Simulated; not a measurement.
**Structure search for Li₂HRh₂**

Theory: DFT PBE, scalar-relativistic, plane waves, PAW. Settings: cutoff 420 eV, Γ-centred meshes spaced at most about 0.3 Å⁻¹, and about 0.25 Å⁻¹ or finer for metals (2π included), Gaussian smearing. Spin is collinear in cells that carry moments; the others ran without spin or lost their moments.

Energies over the elements count from the elements' standard structures at the same level (H₂ as a molecule), with no fitted energy shifts.

All energies are static (0 K, no zero-point motion). Only the structures computed here compete, so a lower one can exist. The k mesh leaves some 4 meV/atom of noise in the energy of each metallic cell. With hydrogen, zero-point motion can shift formation energies by some tens of meV/atom. The magnetic state reached may not be the lowest.

Invented guesses were relaxed alike, and ends that match in structure, energy and magnetic state were merged. ΔE counts from the first row. Coordination counts Li or Rh atoms around H (for each partner element, those within 1.25 times its shortest distance or 1.15 times the sum of covalent radii, where it is the nearest in units of that sum or under 1.3; a plus sign parts groups by distance over the sum of covalent radii). The ends were matched against large subsets of the Crystallography Open Database and the Materials Project, so a missing match doesn't prove that a structure is unreported.

```csv
#,reached from,type and space group,atoms,Å³/atom,coordination,ΔE (meV/atom),gap on mesh (eV),moments,in databases
1,a cell proposed by chemical analogy,P-3m1 (No. 164),5,11.4,H 6,0,0.00,none,no match
2,Lu2CCl2 type (R-3m),R-3m (No. 166),5,11.4,H 6,5,0.00,none,no match
3,Ho2NiAs2 type (P6_3/mmc),P6_3/mmc (No. 194),10,12.0,H 3,21,0.00,none,no match
4,Er2InNi2 type (P4/mbm),P4/mbm (No. 127),10,11.9,H 4,32,0.00,none,no match
5,Ca2GaPt2 type (C2/c),C2/c (No. 15),10,11.4,H 6,40,0.00,none,no match
6,random cell,Cmmm (No. 65),5,11.5,H 4+2,47,0.00,"parallel, 0.3 μB",no match
```

The first two are tied within the noise. The first: Space group P-3m1 (No. 164), trigonal, a = 2.698 Å, c = 9.051 Å. Around Li lie 3 H at 1.95 Å, 9 Li at 2.70–2.81 Å and 3 Rh at 2.75 Å; H is surrounded by 6 Li at 1.95 Å; around Rh lie 9 Rh at 2.68–2.70 Å and 3 Li at 2.75 Å. Its energy over the elements is −0.16 eV/atom. A negative formation energy is needed for stability but isn't enough: competing phases decide. An observed structure of this formula, if there is one, may be missing.

```
Li H Rh
1.0
     2.69787    0.00000    0.00000
    -1.34894    2.33643    0.00000
     0.00000    0.00000    9.05148
Li H Rh
2 1 2
Direct
  0.66667 0.33333 0.87066
  0.33333 0.66667 0.12934
  0.00000 0.00000 0.00000
  0.66667 0.33333 0.37961
  0.33333 0.66667 0.62039
```

The second: Space group R-3m (No. 166), trigonal, a = 2.698 Å, c = 27.187 Å. Li is surrounded by 3 H at 1.95 Å, 9 Li at 2.70–2.81 Å and 3 Rh at 2.76 Å; H is surrounded by 6 Li at 1.95 Å; Rh is surrounded by 9 Rh at 2.68–2.70 Å and 3 Li at 2.76 Å. Counting Li or Rh atoms around H, the first and the second both have H 6. Cells relaxed within their symmetry can be saddle points. Some candidate types were left out of the draw beforehand, so a known form may be missing.
